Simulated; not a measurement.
Cu Kα1 powder pattern (kinematic, no thermal factors).
2θ (°) (relative intensity): 13.37 (100), 26.50 (11), 27.36 (25), 29.79 (56), 33.49 (24), 38.14 (70), 40.88 (2), 43.49 (2), 46.78 (33), 48.88 (21), 49.38 (23), 54.57 (2), 55.04 (3), 55.51 (5), 55.74 (6), 56.45 (9), 58.75 (4), 61.88 (16), 62.53 (3), 63.84 (3), 70.38 (8), 71.19 (2), 74.66 (1), 75.06 (2), 75.46 (13), 75.66 (2), 76.26 (7), 77.45 (2), 78.25 (3), 81.02 (14), 81.60 (1), 85.70 (2), 86.88 (5), 88.43 (4), 88.82 (8), 89.59 (7)

The pattern is computed from a structure relaxed with the program, DFT PBE+D3(BJ), scalar-relativistic, plane waves, PAW. No spin polarisation. Its elements are Cl, Ge.

Q: Give the structure.

A: GeCl2.
Space group P6_3/mmc (No. 194). a = 3.881 Å, b = 3.881 Å, c = 13.233 Å, α = 90.00°, β = 90.00°, γ = 120.00°
```tsv
atom	site	symmetry	x	y	z
Ge	2a	-3m.	0.0000	0.0000	0.0000
Cl	4f	3m.	0.6667	0.3333	0.8872
```

A pattern alone doesn't exclude other cells with like lines; this is the one computed.

The structure comes from a generated guess; another structure or a mixture of phases may lie lower.

Wall times with 6 atoms in the input, where recorded: PBE+D3(BJ) cell relaxation, 17 s; PBE+D3(BJ) single point, 54 s. They ran on one thread of Arm Neoverse V2. This isn't a like-for-like benchmark. The hosts were shared with other jobs. The program was a development build.
